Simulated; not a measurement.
Elements on the sites of an ideal hcp lattice, at a guessed lattice constant:

```xyz
20
Lattice="3.7150 -2.1449 -3.9627 3.7150 -2.1449 3.9627 -1.2383 -6.4346 0.0000" Properties=species:S:1:pos:R:3 pbc="T T T"
Be    1.2384   -5.0047    0.9907
Be    3.7150   -5.0047   -2.9720
Be    3.7150   -5.0047    0.9907
Be    2.4767   -2.8598    0.9907
Be    1.2384   -0.7150    0.9907
Be    6.1917   -5.0047    0.9907
Be    4.9534   -2.8598    0.9907
Be    2.4767   -7.1495    0.9907
Be    2.4766   -5.7196    2.9720
Be    1.2383   -3.5747   -0.9907
Be    6.1916   -3.5747   -0.9907
Be    3.7150   -3.5747   -0.9907
Be    2.4766   -1.4299   -0.9907
Be    0.0000   -5.7196   -0.9907
Al    4.9534   -7.1495    0.9907
Al    4.9533   -5.7196   -0.9907
Al    2.4766   -5.7196   -0.9907
Al    3.7150   -3.5747    2.9720
Al    3.7150   -7.8645   -0.9907
Ti    2.4767   -7.1495   -2.9720
```

Cell and atoms were relaxed without symmetry on coarser meshes and computed once more. Theory: DFT PBE, scalar-relativistic, plane waves, PAW.

Plane waves to 420 eV, a k mesh through Γ of 6×6×5 on the computed 20-atom cell and Gaussian smearing (0.10 eV); no spin polarisation.

The relaxation ran on 2×2×2 (shifted) and then 4×4×3 k points with a smearing of 0.1 eV, from sites shaken by 0.02 Å.

**Question.** What does the relaxation give?

**Answer.** A volume of 10.78 Å³/atom and no gap on the mesh. It lies 0.09 eV/atom above the elements' standard states (static lattices, no corrections for gases). The atoms leave their sites by 1.11 Å (root mean square) and 2.32 Å at most, and the cell stretches by up to 12.0 % at fixed volume, so the lattice hasn't survived.

```
Be Al Ti
1.0
     3.63870   -2.07175   -3.61416
     3.68946   -2.12667    3.69181
    -1.67573   -7.09320   -0.00722
Be Al Ti
14 5 1
Cartesian
  0.3637 -3.6383 -0.4867
  3.3497 -4.9818 -2.1971
  3.4555 -5.0212 1.2693
  1.6695 -2.4553 0.8962
  0.3021 -7.2287 0.7421
  1.8368 -2.4616 -2.0406
  4.0739 -3.0353 0.8345
  1.4366 -8.5142 1.9827
  2.4451 -6.7096 2.0606
  2.5697 -3.9156 -0.4649
  4.7410 -4.6691 -0.5091
  3.9708 -2.9512 -1.6996
  1.3397 -8.6003 -0.4587
  3.6169 -8.9315 2.3208
  4.7875 -6.9734 1.0987
  1.1115 -4.7480 1.5182
  2.3096 -6.3448 -0.4319
  3.5471 -3.3550 3.2623
  3.7733 -8.7170 -0.5586
  2.1130 -7.6542 -2.8141
```

The final mesh leaves forces up to 0.05 eV/Å and stresses up to 0.3 GPa: the relaxation ran on a coarser mesh, so the cell's shape, its bonds and its energy belong partly to that mesh.

Spin polarisation was left out, and a magnetic state may lie lower.

Cost: 2 runs of about 5.7 core-minutes in all (earlier runs that led there not counted), on Arm Neoverse V1 (shared hosts).